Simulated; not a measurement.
Level of theory: DFT PBE, scalar-relativistic, plane waves, PAW. Plane waves to 420 eV, a 6×6×6 mesh through Γ for the 5-atom cell and 0.02 eV Gaussian smearing; no spin polarisation.

Formation energies are uncorrected and count from the elements' standard states at the same level.

Problem. Suggest a trial structure for a trigonal semiconductor that holds Ca and 1 more element, with a gap near 1.1 eV, a formation energy near −1.00 eV/atom and about 30 Å³ per atom, in a cell of 5 atoms.

Solution. Ca3P2, space group R32 (No. 155). Around Ca lie 4 P at 2.87–2.93 Å and 4 Ca at 3.51–3.57 Å; P has 6 Ca at 2.87–2.93 Å.

```xyz
5
Lattice="3.5273 2.0365 3.4721 -3.5273 2.0365 3.4721 0.0000 -4.0730 3.4721" Properties=species:S:1:pos:R:3 pbc="T T T"
Ca   -2.0635    0.0000    5.2082
Ca    1.0317   -1.7870    5.2082
Ca    1.0317    1.7870    5.2082
P     0.0000    0.0000    3.1221
P     0.0000    0.0000    7.2942
```

* Volume per atom: 29.93 Å³
* Density: 2.02 g/cm³
* Energy over the elements: −0.998 eV/atom
* Gap on the 6×6×6 mesh of the 5-atom cell: 1.12 eV

The structure comes from a generated guess, relaxed at this level; another structure or a mixture of phases may lie lower. The answer needn't be unique; the calculation gave this one.

Kohn–Sham gaps at this level usually fall short of measured ones. The reference form of P is held partly by dispersion forces, which this level lacks. A structure relaxed within its symmetry needn't be a true minimum.

Wall time of the runs with 5 atoms in the input, where recorded: PBE single point, 2.1 s; PBE cell relaxation (2 runs), 14 to 40 s each. They ran on one thread of Arm Neoverse V2. Launch command: `dft run input.yaml --threads 1 --pin off --max-ram 2560MiB --backend cpu --events-out ev --progress --plain --runs-dir out`. This isn't a like-for-like benchmark. The hosts were shared, and the program was a development build.
